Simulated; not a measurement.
A single-point calculation of InSb as a honeycomb monolayer with the program, at the level HSE06+SOC. The cell was relaxed beforehand with r2SCAN.

input.yaml:
```yaml
crystal:
  lattice:
    - [4.6304323919, 0.0, 0.0]
    - [-2.3152161959, 4.0100720819, 0.0]
    - [0.0, 0.0, 24.6]
  atoms:
    - { symbol: In, position: [0.3333333333, 0.6666666667, 0.3187163736] }
    - { symbol: Sb, position: [0.6666666667, 0.3333333333, 0.3479502931] }
  periodic: [true, true, false]
kpoints:
  mp_grid: { grid: [6, 6, 1] }
  band_path:
    path: [[0.0, 0.0, 0.0], [0.5, 0.0, 0.0], [0.3333333333, 0.3333333333, 0.0]]
    npoints: 1
hamiltonian:
  xc: hse06
scf:
  occupations: { method: fermi_dirac, width: 0.02 }
  n_extra_bands: 8
magnetization:
  noncollinear: true
  spin_orbit: true
output:
  eigenvalues: true
```

**Question.** What wall time did it need on 1 × NVIDIA H100 80GB HBM3 with 2 threads of AMD EPYC 7R13 Processor (Zen 3), with other jobs on the host, load about 1.4 per core, and what peak of host memory did it reach?

**Answer.** About 45 s, with a peak of 2.5 GiB.

Main lines of the log:
```
Pseudopotential: In, paw_fr, valence charge 13, recommended cutoff 420 eV (normal)
Pseudopotential: Sb, paw_fr, valence charge 15, recommended cutoff 420 eV (normal)
Functional definition: HSE06
Crystal: 2 atoms, lattice volume = 456.782 Å³
Basis set: ecut = 420 eV, 8945 PW (Γ)
Bands: 36, of which v1, the nominal top of the filled ones, is band 28 counted from 1 (27 counted from 0)
Symmetry: 6 space group operations + 6 with time reversal
Magnetic group: BNS 156.50 (UNI 1280)
k-points: 7 of 36 (time reversal used)
[warm-up without exact exchange]
SCF iter   1: HF=-12086.362024 eV  Δρ=9.27e-3  dr2=9.14e-1
SCF iter   2: HF=-12086.195372 eV  Δρ=5.66e-3  dr2=2.51e-1
SCF iter   3: HF=-12086.164227 eV  Δρ=3.68e-3  dr2=8.29e-2
SCF iter   4: HF=-12086.155433 eV  Δρ=1.28e-3  dr2=5.07e-3
SCF iter   5: HF=-12086.155879 eV  Δρ=3.02e-4  dr2=2.16e-4
SCF iter   6: HF=-12086.155962 eV  Δρ=1.00e-4  dr2=2.88e-5
SCF iter   7: HF=-12086.155962 eV  Δρ=2.37e-5  dr2=2.45e-6
SCF 1 stopped early in 7 iterations: F = -12086.155961 eV  dr2 = 2.45e-6
[exact exchange on]
Exchange kernel: α = 0.2500, screened, ω = 0.2079 Å⁻¹, Wigner–Seitz truncation, v(0) = 1046.8834 eV·Å³, q-mesh 6×6×1
SCF iter   1: HF=-12086.032071 eV  Δρ=2.10e-3  dr2=2.40e-2
SCF iter   2: HF=-12086.028081 eV  Δρ=9.14e-4  dr2=4.15e-3
SCF iter   3: HF=-12086.034346 eV  Δρ=4.66e-4  dr2=9.85e-4
SCF iter   4: HF=-12086.034164 eV  Δρ=6.07e-5  dr2=3.64e-5
SCF iter   5: HF=-12086.034308 eV  Δρ=3.14e-5  dr2=5.52e-6
SCF 2 stopped early in 5 iterations: F = -12086.034306 eV  dr2 = 5.52e-6
hybrid outer 1: dexx = +8.453e-3 eV, tail = 4.30e-5 eV
SCF iter   1: HF=-12086.034142 eV  Δρ=2.24e-5  dr2=3.32e-6
SCF iter   2: HF=-12086.034142 eV  Δρ=9.34e-6  dr2=3.81e-7
SCF iter   3: HF=-12086.034142 eV  Δρ=3.95e-6  dr2=7.59e-8
SCF 3 converged in 3 iterations: F = -12086.034142 eV  dr2 = 7.59e-8
hybrid outer 2: dexx = +4.270e-7 eV, tail = 1.70e-7 eV, Δε = 2.29e-3 eV
hybrid SCF converged: 2 outer / 8 inner (+7 warm-up)
Free energy (F): -12086.034142 eV
Fermi energy:    -4.380173 eV
--- Per-component energies (eV) ---
  E_band       = -637.609146
  E_kinetic    = 448.447937
  E_local      = -23717.807256
  E_nonlocal   = 729.396586
  E_hartree    = 11475.645443
  E_xc         = -281.161675
  E_vxc        = -155.465721
  E_exx        = -72.582105
  E_paw        = -8735.689014
  E_vpaw       = -748.314524
  E_ewald      = 8067.170538
  E_core_change = 0.545379
```

The file bands.tsv (bands near the Fermi energy, numbered from 0, rounded):
```tsv
# k_distance	band_18	band_19	band_20	band_21	band_22	band_23	band_24	band_25	band_26	band_27	band_28	band_29	band_30	band_31	band_32	band_33	band_34	band_35
# fermi_ev = -4.380172
# [0, 0, 0] at k_distance = 0.000000
# [0.5, 0, 0] at k_distance = 0.783425
# [0.3333333333, 0.3333333333, 0] at k_distance = 1.235736
# levels_relative_to = fermi_ev
0.000	-16.388	-16.388	-11.070	-11.070	-3.130	-3.130	-1.122	-1.122	-0.565	-0.565	0.565	0.565	2.688	2.688	3.915	3.915	4.169	4.169
0.783	-16.374	-16.374	-9.794	-9.794	-6.257	-6.257	-2.163	-2.163	-1.242	-1.242	1.110	1.110	2.117	2.117	5.086	5.086	5.802	5.802
1.236	-16.407	-16.349	-9.562	-9.546	-6.414	-6.284	-3.560	-3.391	-0.833	-0.769	1.080	1.182	4.360	4.381	5.156	5.478	5.695	5.737
```
In order the rows are Γ, M, K.

HSE06+SOC gives a direct gap of 1.13 eV at Γ. The gap is the least over the mesh and the extra points.

No magnetic order. The prototype was imposed, so other structures may be more stable.
